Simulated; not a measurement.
The numbers come from plane-wave PAW DFT: r2SCAN, no spin polarisation, 500 eV, 6×6×6 Γ-centred k points, fermi-dirac occupations (width 0.1 eV). Nothing was relaxed.

Computed maps in the lattice plane spanned by b (left to right, 7.04 Å, 21 points from zero) and c (bottom to top, 7.04 Å, 21 points from zero), 60° apart, at height 0.250 along a. The fields are smooth PAW ones with compensation charges, not the true ones near nuclei.

Valence density. Digits on a logarithmic scale: 0 up to 0.03 e/Å³, each further digit a factor of 1.6, 9 from 1.3 e/Å³ up:
```
445554200012455543333
457776531013577765433
468999753113689997543
468999975213589999753
357980996312479809964
335898897521358989975
324689997530136899975
312357887530013578875
210134565420001345654
210012333211000123332
112221111111233211111
024554200012455532100
136887530013577765310
037999963013689997530
136999995213589899752
115899997412479809964
212699998521358989975
310368998520136899975
310025676420024578875
321111333211112356654
333321101012233334444
```

ELF. Ten even steps from '0' (0.01) to '9' (0.89):
```
147887300004788630000
279999850016899986100
289999984006999999710
179967998103899679960
059952799500799627983
118996799810389966996
204899999840059999998
400589999840005899998
300058998620000378987
100001565200000003664
000000001000244100010
004763000002688851000
038999720015899998400
049999982006999999850
018987997005999779983
006996799301899627997
301899899600589956998
400289999700058999998
300016898400004899997
100000143000000157874
013430000001342101221
```

Question: The cell is K2ZrCl6. Which atoms lie within 0.2 Å of this plane, and where (fractions of b and c)?

Answer: K at (0.25, 0.25), Cl at (0.76, 0.24), Cl at (0.76, 0.76), Cl at (0.24, 0.76). The whole cell:
```yaml
crystal:
  lattice:
    - [0.00000, 4.98081, 4.98081]
    - [4.98081, 0.00000, 4.98081]
    - [4.98081, 4.98081, 0.00000]
  atoms:
    - { symbol: Zr, position: [0.00000, 0.00000, 0.00000] }
    - { symbol: K, position: [0.25000, 0.25000, 0.25000] }
    - { symbol: K, position: [0.75000, 0.75000, 0.75000] }
    - { symbol: Cl, position: [0.76000, 0.24000, 0.24000] }
    - { symbol: Cl, position: [0.24000, 0.76000, 0.24000] }
    - { symbol: Cl, position: [0.24000, 0.76000, 0.76000] }
    - { symbol: Cl, position: [0.76000, 0.24000, 0.76000] }
    - { symbol: Cl, position: [0.24000, 0.24000, 0.76000] }
    - { symbol: Cl, position: [0.76000, 0.76000, 0.24000] }
```

Origin: a known structure type with other elements, at an estimated volume, so it need not be a known compound.

Cost: the run behind this (9 atoms in its input) needed 2 min (wall time) on one thread of Arm Neoverse V1, with a peak memory of 1.2 GiB. The command was `dft run input.yaml --threads 1 --pin off --max-ram 2560MiB --backend cpu --events-out ev --progress --plain --runs-dir out`. The host was shared, so the time is rough. The program was a development build.
